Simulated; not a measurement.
The elements of this relaxed trial crystal are hidden behind letters.

```
lattice vectors (Å)
   2.4075   -2.1265    0.0000
   2.4075    2.1265    0.0000
  -0.1120    0.0000    5.0498
fractional positions
X 0.9700 0.9700 0.4492
Z 0.5107 0.5107 0.0092
Q 0.4302 0.4302 0.3960
Q 0.5890 0.5890 0.6456
```

All numbers below come from an electronic-structure code, DFT PBE, scalar-relativistic, plane waves, PAW. The final run on the 4-atom cell used 420 eV, a Γ-centred 14×14×10 mesh, 0.10 eV smearing and no spin polarisation.

```
Space group                                 : Cm (No. 8)
Conventional cell                           : a = 4.815 Å, b = 4.253 Å, c = 5.051 Å, β = 91.3°
Volume per atom                             : 12.93 Å³
Density                                     : 3.21 g/cm³
Formation energy                            : −0.51 eV/atom
Gap on the 14×14×10 mesh of the 4-atom cell : 0 eV (a metal)
```

Energies are uncorrected and count from the elements' standard states at the same level.

Q: X is a d-block element of period 4, Z is a p-block element of period 3 and Q is a p-block element of period 2. Which elements are they?

A: X = Sc, Z = Al, Q = N, so the formula is ScAlN2. Density times volume gives a mean mass of 3.21 × 12.93/1.6605 = 25.0 u per atom, and this set has 25.0 u. Around Sc lie 4 N at 2.10–2.24 Å, 2 N at 2.41 Å, 1 N at 2.61 Å and 3 Al at 3.09–3.10 Å; around Al lie 1 N at 1.88 Å, 1 N at 2.00 Å, 3 Sc at 3.09–3.10 Å, 1 N at 3.11 Å, 4 Al at 3.21 Å and 1 N at 3.23 Å; around N on its first site lie 1 N at 1.46 Å, 1 Al at 2.00 Å, 3 Sc at 2.15–2.24 Å and 1 Sc at 2.61 Å; 1 more site not described. Other sets within the hints have nearly the same mass, so mass alone doesn't settle it; this one was computed.

This cell was reached by moving the atoms of another relaxed cell at random and relaxing again, last within the group found; it had no such test of its own. Another cell of ScAlN2 relaxed alike, in P-3m1, lies 0.75 eV/atom lower, so this cell isn't the stable form at this level.

Wall time of the runs with 4 to 8 atoms in the input, where recorded: PBE single point (3 runs), 14 to 65 s each; PBE cell relaxation (3 runs), 15 s to 5 min each. They ran on one thread of Arm Neoverse V2. Launch command: `dft run input.yaml --threads 1 --pin off --max-ram 2560MiB --backend cpu --events-out ev --progress --plain --runs-dir out`. This isn't a like-for-like benchmark. The hosts were shared with other jobs. The program was a development build.
